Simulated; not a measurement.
## Structures of Sn$_{3}$Ru: which is lowest?

Plane-wave DFT with scalar-relativistic PAW potentials, cutoff 420 eV, Γ-centred meshes chosen by cell and gap, Gaussian smearing with energies taken to zero width. Every cell was relaxed (cell and atoms) in a run of its own, within the symmetry of its start. Functional: PBE.

Relaxed structures (starts from databases or built by putting these elements on another compound's sites):
A. R-3m, 4 atoms in the computed cell, a = 6.958 Å, c = 6.434 Å; sites (symmetry × multiplicity) Sn .2/m × 9, Ru -3m × 3; start: built
B. Cmcm, 8 atoms in the computed cell, a = 4.152 Å, b = 9.589 Å, c = 8.809 Å; sites (symmetry × multiplicity) Sn m.. × 8 + m2m × 4, Ru m2m × 4; start: built
C. Pm-3m, 4 atoms in the computed cell, a = 4.441 Å; sites (symmetry × multiplicity) Sn 4/mm.m × 3, Ru m-3m × 1; start: built
D. Fm-3m, 4 atoms in the computed cell, a = 7.028 Å; sites (symmetry × multiplicity) Sn -43m × 8 + m-3m × 4, Ru m-3m × 4; start: built
E. Pm-3n, 8 atoms in the computed cell, a = 5.593 Å; sites (symmetry × multiplicity) Sn -4m.2 × 6, Ru m-3. × 2; start: built

Question: Rank them by energy. Could pressure change the order?

Answer:
| structure | group | E − E(lowest) (meV/atom) | V (Å³/atom) | gap on mesh (eV) |
| --- | --- | --- | --- | --- |
| B | Cmcm | 0.0 | 21.92 | 0.00 |
| E | Pm-3n | 390 | 21.87 | 0.00 |
| D | Fm-3m | 413 | 21.70 | 0.00 |
| A | R-3m | 460 | 22.48 | 0.00 |
| C | Pm-3m | 490 | 21.90 | 0.00 |

B is lowest, 390 meV/atom under E. The two lowest differ in volume by under 3 %, too little for a first-order estimate of what pressure does to that pair (other pairs aren't weighed here); with rigid cells even 3 % in favour of the higher one would need about 95 GPa. Other structures may lie lower than all of these, and vibrations aren't counted.

Run times: 5 timed runs behind this (PBE cell relaxation; inputs of 4 to 8 atoms) took 79 s to 7.8 min of wall time each (median 3.8 min), on one thread (processor not recorded). Launch command: `dft run input.yaml --threads 1 --pin off --max-ram 2560MiB --backend cpu --events-out ev --progress --plain --runs-dir out`. The program was a development build.
